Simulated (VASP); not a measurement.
Input of a VASP 6.6.1 run:

INCAR

```
SYSTEM = Ag
PREC     = Accurate       ! precision mode
ENCUT    = 520            ! plane-wave cutoff, eV
EDIFF    = 1E-8           ! SCF threshold, eV
ISMEAR   = -1             ! smearing method
SIGMA    = 0.05           ! smearing width, eV
LREAL    = .FALSE.        ! projectors in reciprocal space
LASPH    = .TRUE.         ! aspherical terms in the spheres
NELM     = 100            ! most SCF steps
ALGO     = Normal         ! electronic algorithm
ISIF     = 2              ! what is computed and relaxed
LWAVE    = .FALSE.        ! write WAVECAR
LCHARG   = .FALSE.        ! write CHGCAR
GGA      = PE             ! functional
LEFG     = .TRUE.       
NBANDS   = 18             ! bands
```

Contents of KPOINTS:

```
regular mesh
0
G
  11 11 11
  0 0 0
```

POSCAR

```
Ag
1.0
    0.0000000000      3.1083587222      3.1083587222
    3.1083587222      0.0000000000      3.1083587222
    3.1083587222      3.1083587222      0.0000000000
Ag
2
Direct
    0.0000000000      0.0000000000      0.0000000000
    0.2500000000      0.2500000000      0.2500000000
```

Potentials or basis: VASP PAW PBE potentials, release 64 (Ag).

Launch:

```console
$ cat potpaw_PBE.64/Ag/POTCAR > POTCAR
$ mpirun -np 1 vasp_std > vasp.out
```

Question: What does it give for the band gap on the k mesh?

Answer: None (metal or under the smearing width).

Question: What does it give for the pressure?

Answer: -0.1 GPa.

Electric field gradients, principal values (V/Å²):
```tsv
atom	Vxx	Vyy	Vzz
1 Ag	-0.001	-0.001	0.002
2 Ag	-0.001	-0.001	0.002
```

Timing: the VASP run behind this (2 atoms in its input) took 24 s on one MPI rank of Intel Xeon 6975P-C (Granite Rapids). The host was shared with other jobs.
